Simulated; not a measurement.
**Two states of NiO**

```
CELL_PARAMETERS angstrom
2.07938 2.07938 0.00000
-2.07938 2.07938 0.00000
0.00000 0.00000 4.15876
ATOMIC_POSITIONS crystal
Ni 0.00000 0.00000 0.00000
Ni 0.50000 0.50000 0.50000
O 0.00000 0.00000 0.50000
O 0.50000 0.50000 0.00000
```

Level: r2SCAN; 500 eV; 7×7×5 Γ-centred mesh; fermi-dirac occupations (width 0.0163 eV); the program, fixed geometry.

State A: Ni1 up, Ni2 up (collinear spin). State B: Ni1 up, Ni2 down (collinear spin).

Compare the two self-consistent states.

State A is lower by 13.6 meV an atom at zero smearing.

```
state  free energy (meV/atom)  largest moment in a small sphere (μB)  net moment (μB/cell)  gap on mesh (eV)  pressure (GPa)  largest force (eV/Å)
    A                     0.0                                   1.67                  4.00              0.84             4.8                  0.00
    B                    13.6                                   1.68                  0.00              0.93             5.1                  0.00
```

Origin: a known structure type with other elements, at an estimated volume, so it need not be a known compound. Caveats: gaps of Fe, Co and Ni magnets come out low on these datasets; an odd or shifted mesh can miss the band edges, so this level's true gap may be smaller.

Time and hardware: of two timed runs behind this (inputs of 4 atoms), the shorter took 21 s of wall time and the longer 27 s, on one thread of AMD EPYC 9R45 (Zen 5). Launch command: `dft run input.yaml --threads 1 --pin off --max-ram 2560MiB --backend cpu --events-out ev --progress --plain --runs-dir out`. The hosts were shared with other jobs. The program was a development build.
